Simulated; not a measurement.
CuCl (zincblende): gap against strain (xy shear, engineering strain (angle))

CuCl (zincblende), relaxed with r2SCAN, then strained (xy shear, engineering strain (angle); angles, axes as in the cell below) with the atoms relaxed again within the symmetry that is left. It is cubic, F-43m (No. 216); a = 5.358 Å in the conventional setting, 19.22 Å³ an atom. Around Cu lie 4 Cl at 2.32 Å; around Cl lie 4 Cu at 2.32 Å. No spin polarisation and no zero-point or thermal motion.

```yaml
crystal:
  lattice:
    - [0.00000, 2.67876, 2.67876]
    - [2.67876, 0.00000, 2.67876]
    - [2.67876, 2.67876, 0.00000]
  atoms:
    - { symbol: Cu, position: [0.00000, 0.00000, 0.00000] }
    - { symbol: Cl, position: [0.25000, 0.25000, 0.25000] }
```

Gaps are the least over each mesh (PBE 8×8×8, r2SCAN 8×8×8, HSE06 6×6×6 when unstrained) and the special points, which keep their unstrained names; stress is the change from the unstrained cell, compression positive.

```csv
strain (%),"gap, PBE (eV)","gap, r2SCAN (eV)","gap, HSE06 (eV)","edges, HSE06","xy stress, r2SCAN (GPa)","energy rise, r2SCAN (meV/atom)"
-1.56,0.582,0.955,2.394,Γ,+0.24,0.2
0.0,0.596,0.970,2.409,Γ,0.00,0.0
+1.92,0.578,0.951,2.389,Γ,-0.26,0.3
+3.27,0.569,0.941,2.378,Γ,-0.47,0.9
```

The meshes of the hybrids are coarse, so their gaps aren't converged to the digits shown.

Timing: 14 timed runs behind this (inputs of 2 atoms) took 1.8 to 58 s of wall time each (median 5.2 s), on 2 to 4 threads of Arm Neoverse N1 or Arm Neoverse V1 (where recorded). For example: PBE single point (3 runs), 1.8 to 3.8 s each on 4 threads; HSE06 single point (4 runs), 25 to 58 s each on 2 to 4 threads. The times give a sense of scale, and aren't a controlled comparison. Some hosts were shared, and the program was a development build.
